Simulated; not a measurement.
The elements of this relaxed trial crystal are hidden behind letters.

```
lattice vectors (Å)
  -3.5540    3.5540    5.1149
   3.5540   -3.5540    5.1149
   3.5540    3.5540   -5.1149
fractional positions
X 0.7500 0.2500 0.5000
X 0.2500 0.7500 0.5000
X 0.5000 0.5000 0.0000
Z 0.0000 0.0000 0.0000
```

Method: DFT PBE, scalar-relativistic, plane waves, PAW. Plane waves to 420 eV, a 10×10×10 mesh through Γ for the 4-atom cell and 0.10 eV Gaussian smearing; no spin polarisation.

```
Space group                                 : I4/mmm (No. 139)
Conventional cell                           : a = 7.108 Å, c = 10.230 Å
Volume per atom                             : 64.60 Å³
Density                                     : 3.30 g/cm³
Formation energy                            : +0.11 eV/atom
Gap on the 10×10×10 mesh of the 4-atom cell : 0 eV (a metal)
```

Energies are uncorrected and count from the elements' standard states at the same level.

Question: X is an s-block element of period 6 and Z is a p-block element of period 5. Which elements are they?

Answer: X = Cs, Z = In, so the formula is Cs3In. Density times volume gives a mean mass of 3.30 × 64.60/1.6605 = 128.4 u per atom, and this set has 128.4 u. Among the elements that the hints allow, noble gases aside, only these give it. Cs on a site of symmetry -4m2 has 4 Cs at 4.38 Å, 4 In at 4.38 Å and 6 Cs at 5.03–5.11 Å; Cs on a site of symmetry 4/mmm has 8 Cs at 4.38 Å and 6 In at 5.03–5.11 Å; around In lie 8 Cs at 4.38 Å and 6 Cs at 5.03–5.11 Å.

The cell is a metal run without spin; a magnetic state may lie lower. A structure relaxed within its symmetry needn't be a true minimum. Another cell of Cs3In relaxed alike, in P6_3/mmc, lies 49 meV/atom lower, so this cell isn't the stable form at this level.

Wall-clock times, where recorded: PBE single point (4 atoms), 8.1 s; PBE cell relaxation (3 runs, 4 to 8 atoms), 3.1 to 42 min each. They ran on one thread of Arm Neoverse N1. Launch command: `dft run input.yaml --threads 1 --pin off --max-ram 2560MiB --backend cpu --events-out ev --progress --plain --runs-dir out`. Each time covers all that its run computed. The hosts were shared, and the program was a development build.
